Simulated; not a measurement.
InGaN2 as one 4-atom ordering (R3m) on the zincblende lattice, relaxed with r2SCAN. Space group R3m (No. 160), trigonal; a = 3.354 Å, c = 16.571 Å in the conventional setting, 13.46 Å³ an atom. Ga has 4 N at 1.92–2.03 Å; In has 4 N at 2.11–2.17 Å; N has 3 Ga at 2.03 Å and 1 In at 2.17 Å; N has 1 Ga at 1.92 Å and 3 In at 2.11 Å.

The questions ask for values computed with an electronic-structure code on this geometry. These are computed values for a non-magnetic cell that may be hypothetical; none is a measurement.

Given (8×8×8 mesh): With r2SCAN the gap is 0.53 eV and direct, at Γ.

Question: What does PBE+SOC give for the gap (8×8×8 mesh)?

Answer: The PBE+SOC gap is direct at Γ: 0.23 eV. Spin-orbit coupling itself accounts for 0.00 eV. The gap differs by -0.30 eV from r2SCAN's.

Question: What does HSE06 give for the gap (6×6×6 mesh)?

Answer: HSE06 gives a direct gap of 1.25 eV at Γ. The gap differs by +0.72 eV from r2SCAN's.

Question: Order these levels by the gap that they give, smallest first.
A. HSE06
B. PBE0
C. PBE
D. r2SCAN

Answer: C (0.23 eV), D (0.53 eV), A (1.25 eV), B (1.89 eV).

Question: Roughly how does the cost of the HSE06 run (6×6×6) compare with r2SCAN's (8×8×8)?

Answer: About 17 times as much (5 core-minutes against 19 core-seconds, on 2 threads of AMD EPYC 7R43 64-Core Processor (Zen 3), with other jobs on the host).

Question: How strongly does the crystal screen a field with clamped ions (r2SCAN)?

Answer: The electronic dielectric tensor ε∞ is 7.42 along x and y, 7.29 along z. Born charges, averaged over directions: Ga +2.80, In +2.85, N -2.85 to -2.81 e.

Question: How do the levels compare, in gap and in cost?

Answer: r2SCAN covers 30 % of the step from PBE to HSE06, while HSE06 needs about 17 times r2SCAN's cost (on a coarser mesh). Spin-orbit coupling moves the least or the direct gap by up to 0.01 eV, so it can be left out where a tenth of an eV counts. All these functionals give a gap of the same kind, direct.

Only the levels marked +SOC include spin-orbit coupling.
